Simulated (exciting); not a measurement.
Input of an exciting sodium run:

Contents of run_exciting.py:

```python
import subprocess
import xml.etree.ElementTree as ET
from ase.io import read
from ase.units import Bohr

atoms = read("PdS.xyz")
rmt = {'Pd': 2.3, 'S': 1.9}  # bohr
tasks = """
<groundstate do="fromscratch" ngridk="8 8 8" rgkmax="6.5" gmaxvr="14" lmaxapw="10" lmaxmat="10" lmaxvr="8" stype="Gaussian" swidth="0.00183747" nempty="14" ValenceRelativity="iora*" epsengy="1e-05" epspot="1e-05" maxscl="60" outputlevel="normal">
  <libxc exchange="XC_GGA_X_HTBS" correlation="XC_GGA_C_PBE"/>
</groundstate>
<properties>
  <bandstructure>
    <plot1d>
      <path steps="60">
        <point coord="0 0 0" label="G"/>
        <point coord="0.5 0 0.5" label="X"/>
        <point coord="0.5 0.25 0.75" label="W"/>
        <point coord="0.375 0.375 0.75" label="K"/>
        <point coord="0 0 0" label="G"/>
        <point coord="0.5 0.5 0.5" label="L"/>
        <point coord="0.625 0.25 0.625" label="U"/>
        <point coord="0.5 0.25 0.75" label="W"/>
        <point coord="0.5 0.5 0.5" label="L"/>
        <point coord="0.375 0.375 0.75" label="K" breakafter="true"/>
        <point coord="0.625 0.25 0.625" label="U"/>
        <point coord="0.5 0 0.5" label="X"/>
      </path>
    </plot1d>
  </bandstructure>
</properties>
"""

root = ET.Element("input")
ET.SubElement(root, "title").text = "PdS"
structure = ET.SubElement(root, "structure", speciespath="./", tshift="false")
crystal = ET.SubElement(structure, "crystal", scale="1.0")
for vector in atoms.cell / Bohr:
    ET.SubElement(crystal, "basevect").text = " ".join(f"{x:.12f}" for x in vector)
symbols = atoms.get_chemical_symbols()
for element in dict.fromkeys(symbols):
    species = ET.SubElement(structure, "species", speciesfile=element + ".xml", rmt=str(rmt[element]))
    for symbol, position in zip(symbols, atoms.get_scaled_positions(wrap=False)):
        if symbol == element:
            ET.SubElement(species, "atom", coord=" ".join(f"{x:.12f}" for x in position))
root.extend(ET.fromstring("<tasks>" + tasks + "</tasks>"))
ET.indent(root)
ET.ElementTree(root).write("input.xml")
subprocess.run(["exciting_smp"], check=True)
```

PdS.xyz

```xyz
2
Lattice="0.0000000000 2.7279475400 2.7279475400 2.7279475400 0.0000000000 2.7279475400 2.7279475400 2.7279475400 0.0000000000" Properties=species:S:1:pos:R:3 pbc="T T T"
Pd     2.7279475400      2.7279475400      2.7279475400
S      0.0000000000      0.0000000000      0.0000000000
```

Potentials or basis: all-electron LAPW+lo, shipped species files, valence relativity iora*.

Run with:

```console
$ OMP_NUM_THREADS=1 python run_exciting.py
```

Problem. What does it give for the band gap on the k mesh?

Solution. None (metal or under the smearing width).

Levels at the corners of the path, in eV from the Fermi level:
| point | band 11 | band 12 | band 13 | band 14 | band 15 | band 16 |
| --- | --- | --- | --- | --- | --- | --- |
| Γ | -1.02 | -1.02 | -1.02 | 2.23 | 10.54 | 10.54 |
| X | -1.31 | -1.31 | -1.04 | 2.36 | 7.84 | 10.18 |
| W | -1.27 | -1.24 | -0.55 | 5.12 | 8.13 | 8.30 |
| K | -1.10 | -0.89 | -0.04 | 3.94 | 7.62 | 8.98 |
| Γ | -1.02 | -1.02 | -1.02 | 2.23 | 10.54 | 10.54 |
| L | -1.02 | 1.64 | 1.64 | 4.26 | 7.12 | 7.12 |
| U | -1.10 | -0.89 | -0.04 | 3.94 | 7.62 | 8.98 |
| W | -1.27 | -1.24 | -0.55 | 5.12 | 8.13 | 8.30 |
| L | -1.02 | 1.64 | 1.64 | 4.26 | 7.12 | 7.12 |
| K | -1.10 | -0.89 | -0.04 | 3.94 | 7.62 | 8.98 |
| U | -1.10 | -0.89 | -0.04 | 3.94 | 7.62 | 8.98 |
| X | -1.31 | -1.31 | -1.04 | 2.36 | 7.84 | 10.18 |

Timing: the HTBS band structure behind this (2 atoms in its input) took 70 s (wall time) on one thread of Intel Xeon Platinum 8259CL (Skylake/Cascade Lake). The host was shared, so the time is rough.
